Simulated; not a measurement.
# ZrSi2-type HfSi2

The computed numbers are results of PBE, scalar-relativistic (no spin polarisation) in a plane-wave PAW code at 420 eV, 8×8×8 k-mesh, Gaussian smearing of 0.05 eV; PAW files: the program's generated set soft_2.

```yaml
crystal:
  lattice:
    - [1.83622, -7.30505, 0.00000]
    - [1.83622, 7.30505, 0.00000]
    - [0.00000, 0.00000, 3.66608]
  atoms:
    - { symbol: Hf, position: [0.60552, 0.39448, 0.25000] }
    - { symbol: Hf, position: [0.39448, 0.60552, 0.75000] }
    - { symbol: Si, position: [0.94591, 0.05409, 0.25000] }
    - { symbol: Si, position: [0.05409, 0.94591, 0.75000] }
    - { symbol: Si, position: [0.25002, 0.74998, 0.25000] }
    - { symbol: Si, position: [0.74998, 0.25002, 0.75000] }
```

The start was a prototype's sites filled with these elements; the Crystallography Open Database holds the compound in this structure.

The run above is the reference. The same cell was run again with other input settings; several of them aren't fit for production, so the rows show the settings' effect and aren't properties of the material.

| keys changed | outcome | ΔE (meV/atom) | P (GPa) | gap on the mesh (eV) | cell moment (μB) | largest force component (eV/Å) | SCF iterations | rough core-seconds | new warnings |
| --- | --- | --- | --- | --- | --- | --- | --- | --- | --- |
| none (reference) | converged | 0.0 | 0.0 | metal | – | 0.001 | – | – | – |
| hamiltonian.xc: "pbe" → "pbesol" | converged | – | -4.0 | metal | – | 0.031 | 8 | 12 | – |
| kpoints.mp_grid.grid: [8, 8, 8] → [10, 10, 10] | converged | -0.8 | 0.0 | metal | – | 0.028 | 7 | 21 | – |
| basis.ecutwfc: 420 → "58.8 Ry" | converged | -0.6 | 0.0 | metal | – | 0.001 | 7 | 40 | – |
| kpoints.mp_grid.shift: [0.5, 0.5, 0.5]; scf.eigensolver.kind: "davidson"; basis.precision: "f64" | converged | -1.7 | -0.1 | metal | – | 0.038 | 8 | 13 | – |
| accuracy: "medium"; hamiltonian.dispersion: "d3bj" | converged | – | -4.6 | metal | – | 0.008 | 7 | 12 | – |
| hamiltonian.hubbard: {"sites": [{"species": "Hf", "l": "d", "u_eff": 3.0}], "double_counting": "amf"}; hamiltonian.xc: "pbe" → "lda" | converged | – | -7.1 | metal | – | 0.042 | 8 | 19 | filled band counts differ across k points |
| scf.convergence.dr2_threshold: 1e-11; hamiltonian.dispersion: "d3bjatm" | converged | – | -3.9 | metal | – | 0.008 | 11 | 16 | – |
| basis.ecutrho_ratio: 4 → 6 | converged | 0.0 | 0.0 | metal | – | 0.001 | 7 | 16 | – |

ΔE is the energy with the smearing extrapolated to zero. It is left out where the change alters the Hamiltonian or the spin treatment. The varied runs start from atomic densities (corrected by the program's trained start where that serves), with the default search for lower states unless a row changes it.

(1) What happens with these changes: kpoints.mp_grid.grid: [8, 8, 8] → [3, 3, 3]; hamiltonian.dispersion: "d3bjatm"; hamiltonian.xc: "pbe" → "rpbe"?

Answer:

(1) outcome converged, P (GPa) -24.2, gap on the mesh (eV) metal, largest force component (eV/Å) 0.109, SCF iterations 7, rough core-seconds 1.6.

The pair part of a dispersion correction pulls inward (a three-body part mostly pushes out), and in metals and ionic crystals with large ions it often overbinds.

Of the reference: These numbers lack spin–orbit coupling.

Hardware for the timed runs behind this: 4 threads of Intel Xeon 6975P-C (Granite Rapids). The hosts were shared, and the program was a development build.
